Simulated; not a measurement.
# Trial structures of Mg₅Se₂: starts and ends

Theory: DFT PBE, scalar-relativistic, plane waves, PAW. All cells share a 420 eV cutoff and Γ-centred k meshes spaced about 0.3 Å⁻¹ or finer (0.25 for metals, 2π included). No spin polarisation in the final relaxations.

Each guess was relaxed in cell and atoms at zero pressure, within the symmetry of its start. All energies are static (0 K, no zero-point motion). Coordination counts Mg atoms around Se (those within 1.25 times the shortest such distance or 1.15 times the sum of covalent radii; a plus sign parts nearer from farther groups).

```tsv
guess	made from	start group	V start (Å³/atom)	end group	V end (Å³/atom)	coordination at the end	gap on mesh (eV)	E over the lowest end (meV/atom)
1	a cell proposed by chemical analogy	P-3m1	19.3	P-3m1	24.0	Se 6	0	19
2	a cell proposed by chemical analogy	R-3m	19.3	R-3m	24.0	Se 6	0	0
3	a cell proposed by chemical analogy	I4/mmm	19.3	?	?	?	?	?
4	a cell proposed by chemical analogy	C2/c	19.3	C2/c	22.3	Se 7	0	73
```

Guess 3 as it starts:

```cif
data_structure
_symmetry_space_group_name_H-M 'P 1'
_symmetry_Int_Tables_number 1
_cell_length_a 12.0641
_cell_length_b 12.0641
_cell_length_c 12.0641
_cell_angle_alpha 163.894
_cell_angle_beta 163.894
_cell_angle_gamma 22.853
_cell_volume 135.09
loop_
_atom_site_label
_atom_site_type_symbol
_atom_site_fract_x
_atom_site_fract_y
_atom_site_fract_z
_atom_site_occupancy
Mg1 Mg 0.42857 0.42857 0.00000 1
Mg2 Mg 0.71429 0.71429 0.00000 1
Mg3 Mg 0.28571 0.28571 0.00000 1
Mg4 Mg 0.57143 0.57143 0.00000 1
Mg5 Mg 0.00000 0.00000 0.00000 1
Se1 Se 0.85714 0.85714 0.00000 1
Se2 Se 0.14286 0.14286 0.00000 1
```

Problem. Fill in the missing row: what does this guess relax into, and where does it rank?

Solution. It ends in space group I4/mmm (No. 139), with a = 3.625 Å, c = 23.415 Å, 22.0 Å³/atom and no gap. It lies 141 meV/atom over the lowest end, above guess 4 and so the highest of the set. Counting Mg atoms around Se, this end has Se 5+4 and the lowest (guess 2) has Se 6.

```cif
data_structure
_symmetry_space_group_name_H-M 'I4/mmm'
_symmetry_Int_Tables_number 139
_cell_length_a 3.6253
_cell_length_b 3.6253
_cell_length_c 23.4146
_cell_angle_alpha 90.000
_cell_angle_beta 90.000
_cell_angle_gamma 90.000
_cell_volume 307.73
loop_
_atom_site_label
_atom_site_type_symbol
_atom_site_symmetry_multiplicity
_atom_site_Wyckoff_symbol
_atom_site_fract_x
_atom_site_fract_y
_atom_site_fract_z
_atom_site_occupancy
Mg1 Mg 4 e 0.00000 0.00000 0.42591 1
Mg2 Mg 4 e 0.50000 0.50000 0.21054 1
Mg3 Mg 2 a 0.00000 0.00000 0.00000 1
Se1 Se 4 e 0.50000 0.50000 0.37736 1
```

Formation energies are uncorrected and refer to the elements' standard structures at the same level.

Problem. Is the lowest end bound against the elements?

Solution. Yes: its formation energy is −0.55 eV/atom. Whether it is stable depends on the other phases of the system, which aren't compared here.

The reference form of Se is held partly by dispersion forces, which this level lacks. With atoms moved at random, R-3m and P-3m1 came back. Without a clear test, and held by symmetry: C2/c and I4/mmm. A lower structure may well exist outside this small set. Some types were kept out of the candidates beforehand, so the set may lack a known form.

Energy rises as the cells become denser and selenium gathers more magnesium neighbours: the two roomiest ends, both with sixfold selenium, lie lowest, and the compact I4/mmm end lies highest. Six neighbours is also the coordination in rocksalt MgSe, which suggests that the favoured structures keep short, strongly ionic Mg–Se contacts, while the tetragonal end spreads its bonding over a split 5+4 shell. Its body-centred-like packing probably also suits the magnesium-rich regions poorly, as the metal itself prefers close packing. The 19 meV/atom between R-3m and P-3m1 probably reflects a different layer sequence more than a change in local bonding.

The missing gap fits the composition: selenium can take up only part of the magnesium valence electrons as selenide, and the rest probably occupy delocalised Mg s–p states. The negative formation energy therefore largely reflects Mg–Se bond formation and doesn't show that this stoichiometry is favoured. The decisive competitor is a mixture of MgSe and magnesium metal, which offers the same ionic bonding without forcing the two components into one lattice.

Run times: 8 of the runs behind this (PBE cell relaxation; inputs of 7 to 14 atoms) took 14 s to 4.7 min of wall time each (median 1.7 min), on one thread of Intel Xeon 6975P-C (Granite Rapids). Launch command: `dft run input.yaml --threads 1 --pin off --max-ram 2560MiB --backend cpu --events-out ev --progress --plain --runs-dir out`. The hosts were shared, so the times are rough. The program was a development build.
